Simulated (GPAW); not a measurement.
Input of a GPAW 26.7.0 run:

run.py

```python
from ase.eos import EquationOfState
from ase.io import Trajectory, read
from ase.units import GPa
from gpaw import GPAW, PW

atoms = read('CuO.cif')

traj = Trajectory('eos.traj', 'w')
volumes, energies = [], []
for x in [0.94, 0.96, 0.98, 1.0, 1.02, 1.04, 1.06]:
    a = atoms.copy()
    a.set_cell(atoms.cell * x**(1 / 3), scale_atoms=True)
    calc = GPAW(mode=PW(800),
                xc='MGGA_X_RSCAN+MGGA_C_RSCAN',
                kpts={'size': (8, 8, 8), 'gamma': True},
                occupations={'name': 'fermi-dirac', 'width': 0.05},
                nbands=19,
                convergence={'density': 1e-05, 'energy': 1e-05},
                maxiter=150,
                txt=f'eos-{x:.2f}.txt')
    a.calc = calc
    energies.append(a.get_potential_energy(force_consistent=True))
    volumes.append(a.get_volume())
    p = -a.get_stress()[:3].mean() / GPa
    calc.write(f'eos-{x:.2f}.gpw')
    traj.write(a)
    print(f'{x:.2f} {volumes[-1]:10.4f} A^3 {energies[-1]:14.6f} eV {p:9.3f} GPa', flush=True)

v0, e0, B = EquationOfState(volumes, energies, eos='birchmurnaghan').fit()
print(f'V0 = {v0:.4f} A^3, E0 = {e0:.6f} eV, B0 = {B / GPa:.2f} GPa')
```

File CuO.cif:

```cif
data_CuO
_cell_length_a 2.55255061
_cell_length_b 2.55255061
_cell_length_c 2.55255061
_cell_angle_alpha 90.00000000
_cell_angle_beta 90.00000000
_cell_angle_gamma 90.00000000
_space_group_name_H-M_alt 'Pm-3m'
_space_group_name_Hall '-P 4 2 3'
_space_group_IT_number 221
loop_
_space_group_symop_operation_xyz
'x,y,z'
'-x,-y,-z'
'-y,x,z'
'y,-x,-z'
'-x,-y,z'
'x,y,-z'
'y,-x,z'
'-y,x,-z'
'x,-y,-z'
'-x,y,z'
'-y,-x,-z'
'y,x,z'
'-x,y,-z'
'x,-y,z'
'y,x,-z'
'-y,-x,z'
'z,x,y'
'-z,-x,-y'
'z,-y,x'
'-z,y,-x'
'z,-x,-y'
'-z,x,y'
'z,y,-x'
'-z,-y,x'
'-z,x,-y'
'z,-x,y'
'-z,-y,-x'
'z,y,x'
'-z,-x,y'
'z,x,-y'
'-z,y,x'
'z,-y,-x'
'y,z,x'
'-y,-z,-x'
'x,z,-y'
'-x,-z,y'
'-y,z,-x'
'y,-z,x'
'-x,z,y'
'x,-z,-y'
'-y,-z,x'
'y,z,-x'
'-x,-z,-y'
'x,z,y'
'y,-z,-x'
'-y,z,x'
'x,-z,y'
'-x,z,-y'
loop_
_atom_site_label
_atom_site_type_symbol
_atom_site_symmetry_multiplicity
_atom_site_Wyckoff_symbol
_atom_site_fract_x
_atom_site_fract_y
_atom_site_fract_z
_atom_site_occupancy
Cu1 Cu 1 a 0.0000000000 0.0000000000 0.0000000000 1
O1 O 1 b 0.5000000000 0.5000000000 0.5000000000 1
```

Potentials or basis: GPAW PAW data sets (gpaw-data 1.2.1), pw.

Run with:

```sh
$ OMP_NUM_THREADS=1 python run.py
```

**Question.** Predict the equilibrium volume.

**Answer.** 8.84 Å³/atom (rough: see the caveat).

**Question.** What does it give for the bulk modulus?

**Answer.** 202 GPa (rough).

Energy against volume, from the lowest point:
```csv
volume (Å³/atom),energy (meV/atom)
7.817,93.36
7.983,62.73
8.149,39.10
8.316,21.61
8.482,9.60
8.648,2.49
8.815,0.00
```

Caveat: with this Cu data set, volumes or pressures lay over 1.5 % or 2 GPa off other programs in two to four cells of ten; the minimum lies near or beyond the end of the volumes run; the PAW data sets were made with another functional, which shifts forces and pressure a little; the run has no spin polarisation.

Cost: the rSCAN equation of state behind this (2 atoms in its input) took 3.9 min on one thread of Arm Neoverse V2. The host was shared, so the time is rough.
